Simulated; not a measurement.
**Gaps and volumes of ordered (Hf,Ti)O2 (monoclinic HfO2)**

Small ordered supercells, each relaxed with r2SCAN; x is the share of Ti. They stand for particular orderings, not for the random alloy. No spin polarisation and no zero-point or thermal terms; whether a cell exists isn't addressed.

HfTiO4 (P2_1, 12 atoms):
```
CELL_PARAMETERS angstrom
4.96587 0.00000 0.00779
0.00000 5.03514 0.00000
-0.84613 0.00000 5.07847
ATOMIC_POSITIONS crystal
Hf 0.28008 0.46117 0.45844
Hf 0.71992 0.96117 0.54156
Ti 0.72565 0.55599 0.03676
Ti 0.27435 0.05599 0.96324
O 0.44885 0.74688 0.73533
O 0.55115 0.24688 0.26467
O 0.55800 0.26590 0.78457
O 0.44200 0.76590 0.21543
O 0.05922 0.31698 0.08530
O 0.94078 0.81698 0.91470
O 0.91494 0.65308 0.39585
O 0.08506 0.15308 0.60415
```

HfTiO4 (P-1, 12 atoms):
```
CELL_PARAMETERS angstrom
5.01365 0.17755 0.20192
0.18227 4.87441 0.12770
-0.65018 0.09129 5.31284
ATOMIC_POSITIONS crystal
Hf 0.28006 0.47529 0.71843
Ti 0.75726 0.97313 0.80895
Hf 0.71994 0.52471 0.28157
Ti 0.24274 0.02687 0.19105
O 0.47601 0.75576 0.93715
O 0.59145 0.25267 0.57792
O 0.52399 0.24424 0.06285
O 0.40855 0.74733 0.42208
O 0.08311 0.28192 0.38261
O 0.95665 0.79096 0.11499
O 0.91689 0.71808 0.61739
O 0.04335 0.20904 0.88501
```

d is direct, i indirect.
```json
{"cell": "HfO2 (monoclinic HfO2 sites, P2_1/c)", "x": "0", "volume (Å³/atom)": "11.53", "gap, r2SCAN (eV)": "4.60 i (Γ → Y₂)", "gap, HSE06 (eV)": "5.69 i (Γ → Y₂)", "gap, PBE0 (eV)": "6.45 i (Γ → Y₂)"}
{"cell": "HfTiO4 (P2_1, 12 atoms)", "x": "0.500", "volume (Å³/atom)": "10.58", "gap, r2SCAN (eV)": "2.96 i (Γ → Y₂)", "gap, HSE06 (eV)": "4.14 i (Γ → Y₂)", "gap, PBE0 (eV)": "4.90 i (Γ → Y₂)"}
{"cell": "HfTiO4 (P-1, 12 atoms)", "x": "0.500", "volume (Å³/atom)": "10.85", "gap, r2SCAN (eV)": "3.64 i ((0.229, -0.073, 0.078) → (0.312, -0.177, -0.448))", "gap, HSE06 (eV)": "4.92 i ((0.229, -0.073, 0.078) → (0.312, -0.177, -0.448))", "gap, PBE0 (eV)": "5.68 i ((0.229, -0.073, 0.078) → (0.312, -0.177, -0.448))"}
{"cell": "TiO2 (monoclinic HfO2 sites, P2_1/c)", "x": "1", "volume (Å³/atom)": "9.67", "gap, r2SCAN (eV)": "2.70 i (Γ → Y₂)", "gap, HSE06 (eV)": "3.84 i (Γ → Y₂)", "gap, PBE0 (eV)": "4.59 i (Γ → Y₂)"}
```

Against the straight line between the end members the volume departs by -0.2 % (HfTiO4 (P2_1, 12 atoms)), +2.4 % (HfTiO4 (P-1, 12 atoms)).

The bowing b in E(x) = (1 − x)E₀ + xE₁ − bx(1 − x), cell by cell, from the least HSE06 gaps whatever their kind:
```json
{"cell": "HfTiO4 (P2_1, 12 atoms)", "x": "0.500", "straight line (eV)": "4.76", "gap (eV)": "4.14", "b (eV)": "2.50"}
{"cell": "HfTiO4 (P-1, 12 atoms)", "x": "0.500", "straight line (eV)": "4.76", "gap (eV)": "4.92", "b (eV)": "-0.61"}
```

**Question.** Which of the orderings at x = 0.500 has the lowest r2SCAN energy?

**Answer.** HfTiO4 (P-1, 12 atoms); above it HfTiO4 (P2_1, 12 atoms) by 33 meV an atom.

No spin-orbit coupling is included; it can move band edges with weight on the heavy atoms by tenths of an eV.

Where an edge lies off the special points, it is a point of the mesh or the k point where a search put PBE's edge or least direct gap, reused for the other functionals, whose own edges may lie a little apart.

Coordinates of k points refer to the reciprocal vectors of the primitive cell of the runs.

The meshes of the hybrids are coarse, so their gaps aren't converged to the digits shown.

Wall time of the runs with 12 atoms in the input: r2SCAN single point (4 runs), 5.9 to 31 s each; PBE band structure (4 runs), 9.4 to 28 s each; r2SCAN relaxation (4 runs), 9.3 to 92 s each; PBE relaxation (4 runs), 48 s to 5 min each; PBE0 single point (4 runs), 1.8 to 4.7 min each; HSE06 single point (4 runs), 90 s to 2.5 min each. They ran on one NVIDIA H100 GPU, with 2 threads of AMD EPYC 7R13 (Zen 3). The times give a sense of scale, and aren't a controlled comparison. The hosts were shared, and the program was a development build.
